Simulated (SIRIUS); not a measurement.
Wanted: the native input for a SIRIUS 7.10.0 run.

```yaml
Task: single point
Functional: PBE
Potentials_or_basis: PseudoDojo 0.4.1 PBE standard (scalar relativistic)
Cutoff: 1152 eV
Density_cutoff: 4606 eV
k_mesh: 7 × 7 × 7
Occupations: fermi-dirac, width 0.05 eV
Spin: no spin polarisation
Libxc_names: "[\"XC_GGA_X_PBE\", \"XC_GGA_C_PBE\"]"
Energy_tol: 1e-08 Ha
Density_tol: 1e-06
Mixer: anderson
Mixing_beta: 0.7
Max_scf: 100
Radial_cutoff_for_the_potentials'_integrals: 6.5 bohr
```

Crystal: TePt.

```
CELL_PARAMETERS angstrom
3.55919 0.00000 0.00000
0.00000 3.55919 0.00000
0.00000 0.00000 3.55919
ATOMIC_POSITIONS crystal
Pt 0.00000 0.00000 0.00000
Te 0.50000 0.50000 0.50000
```

Measurements of this composition are mostly on another form, of space group No. 166.

These files were run (other wordings do the same):

sirius.json

```json
{
  "control": {
    "processing_unit": "cpu",
    "verbosity": 2,
    "num_bands_to_print": 26,
    "print_forces": true,
    "print_stress": true
  },
  "parameters": {
    "electronic_structure_method": "pseudopotential",
    "xc_functionals": ["XC_GGA_X_PBE", "XC_GGA_C_PBE"],
    "gk_cutoff": 9.2,
    "pw_cutoff": 18.4,
    "ngridk": [7, 7, 7],
    "shiftk": [0, 0, 0],
    "smearing": "fermi_dirac",
    "smearing_width": 0.0018374661,
    "num_bands": 26,
    "num_mag_dims": 0,
    "num_dft_iter": 100,
    "energy_tol": 1e-08,
    "density_tol": 1e-06
  },
  "iterative_solver": {
    "type": "davidson",
    "min_tolerance": 1e-09,
    "tolerance_scale": [0.1, 0.25]
  },
  "mixer": {
    "type": "anderson",
    "beta": 0.7,
    "max_history": 8
  },
  "settings": {
    "tol_ne": 1e-10,
    "pseudo_grid_cutoff": 6.5
  },
  "unit_cell": {
    "lattice_vectors": [
      [6.72589485463, 0.0, 0.0],
      [0.0, 6.72589485463, 0.0],
      [0.0, 0.0, 6.72589485463]
    ],
    "atom_coordinate_units": "lattice",
    "atom_types": ["Pt", "Te"],
    "atom_files": {
      "Te": "Te.json",
      "Pt": "Pt.json"
    },
    "atoms": {
      "Pt": [
        [0.0, 0.0, 0.0]
      ],
      "Te": [
        [0.5, 0.5, 0.5]
      ]
    }
  }
}
```

Potentials or basis: PseudoDojo 0.4.1 PBE standard (scalar relativistic).

Command:

```bash
$ upf_to_json Te.upf
$ upf_to_json Pt.upf
$ OMP_NUM_THREADS=1 sirius.scf --input=sirius.json --output=out.json --task=0
```

It gave:

| Item | Value |
| --- | --- |
| Pressure | -9.7 GPa |
| Band gap on the k mesh | none (metal or under the smearing width) |

It took 54 s on 1 thread of Arm Neoverse V2 (shared host), peak memory 0.38 GiB.
